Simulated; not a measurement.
Computed with DFT PBE, scalar-relativistic, plane waves, PAW. Settings: cutoff 420 eV, Γ-centred meshes spaced at most about 0.3 Å⁻¹, and about 0.25 Å⁻¹ or finer for metals (2π included), Gaussian smearing. No spin polarisation.

These are static total energies at zero pressure.

Problem. Order these relaxed structures of In₃Cl by energy, lowest first, with the energy over the lowest of them.
A.

```xyz
4
Lattice="0.0000 3.7957 3.7957 3.7957 0.0000 3.7957 3.7957 3.7957 0.0000" Properties=species:S:1:pos:R:3 pbc="T T T"
In    3.7957    3.7957    3.7957
In    1.8978    1.8978    1.8978
In    5.6935    5.6935    5.6935
Cl    0.0000    0.0000    0.0000
```

B.

```xyz
8
Lattice="6.6270 0.0000 0.0000 -3.3135 5.7392 0.0000 0.0000 0.0000 6.0364" Properties=species:S:1:pos:R:3 pbc="T T T"
In    1.6560    0.9561    4.5273
In    4.9711    0.9561    4.5273
In    3.3135    3.8270    4.5273
In    1.6575    4.7831    1.5091
In   -1.6575    4.7831    1.5091
In    0.0000    1.9122    1.5091
Cl    3.3135    1.9131    1.5091
Cl    0.0000    3.8261    4.5273
```

C.

```xyz
4
Lattice="4.8426 0.0000 0.0000 0.0000 4.8426 0.0000 0.0000 0.0000 4.8426" Properties=species:S:1:pos:R:3 pbc="T T T"
In    0.0000    2.4213    2.4213
In    2.4213    0.0000    2.4213
In    2.4213    2.4213    0.0000
Cl    0.0000    0.0000    0.0000
```

Solution. B (0 meV/atom), C (21 meV/atom), A (41 meV/atom). Forms: B P6_3/mmc; C Pm-3m; A BiF3 (D0_3) type, Fm-3m. Counting In atoms around Cl (those within 1.25 times the shortest such distance or 1.15 times the sum of covalent radii; a plus sign parts nearer from farther groups; the shortest distance is added where it is long for a bond): B has Cl 12 from 3.3 Å; C has Cl 12 from 3.4 Å; A has Cl 8+6 from 3.3 Å. Origin: A and C, invented; B, reached from a Materials Project cell. The lowest form computed isn't among them: it has space group P4/mmm (No. 123), 27.2 Å³/atom and lies 85 meV/atom below the best shown.

For metals, differences of a few meV/atom aren't resolved. Cells relaxed within their symmetry can be saddle points. Some candidate types were left out of the draw beforehand, so a known form may be missing.
